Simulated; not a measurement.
## What DFT gives for IrS

```
CELL_PARAMETERS angstrom
0.08497 2.73084 2.67196
2.68134 0.07323 2.68371
2.76641 2.82765 -0.01184
ATOMIC_POSITIONS crystal
Ir 0.22950 0.28230 0.26135
S 0.96573 0.00273 0.99351
```

Method: LDA, with U_eff = 3.35 eV on Ir d, V = 0.83 eV between Ir d and S p within 2.66 Å (all-electron-ortho-atomic projectors), collinear spin; PAW, plane waves to 420 eV, 6×6×6 Γ-centred mesh, methfessel-paxton occupations (width 0.2071 eV), atoms fixed.

The state carries no moments; the state need not be the lowest.

Question: What does the stress say?

Answer: The pressure is -13.4 GPa (compression positive), so with the atoms held at these fractions the cell would first shrink; the forces are large, so a full relaxation may end otherwise. The principal stresses -17.5, -12.8, -10.0 GPa differ, so its shape would change too.

Question: Is there a gap?

Answer: It is a metal, with about 1.5 states/eV a cell as the mean within 0.25 eV of the Fermi level, mostly Ir d (57 %) and S p (31 %).

Question: Which element gives electrons and which takes them?

Answer: Bader charges in e: Ir +0.14, S -0.14. In the mean Ir gives up most and S takes most.

Question: Where is the largest force?

Answer: The largest is on S2 (and as large on other atoms): 1.29 eV/Å, components (0.67, 0.35, 1.04). It makes 123° with the line to a nearest neighbour, Ir1 at 2.22 Å.

Origin: a cell with some sites substituted, so it need not be a known compound. Caveats: the input typed no starting moments; the k mesh is coarse if the cell is a metal; wide smearing.

Timing: the run behind this (2 atoms in its input) took 32 s on one thread (processor not recorded). The program was a development build.
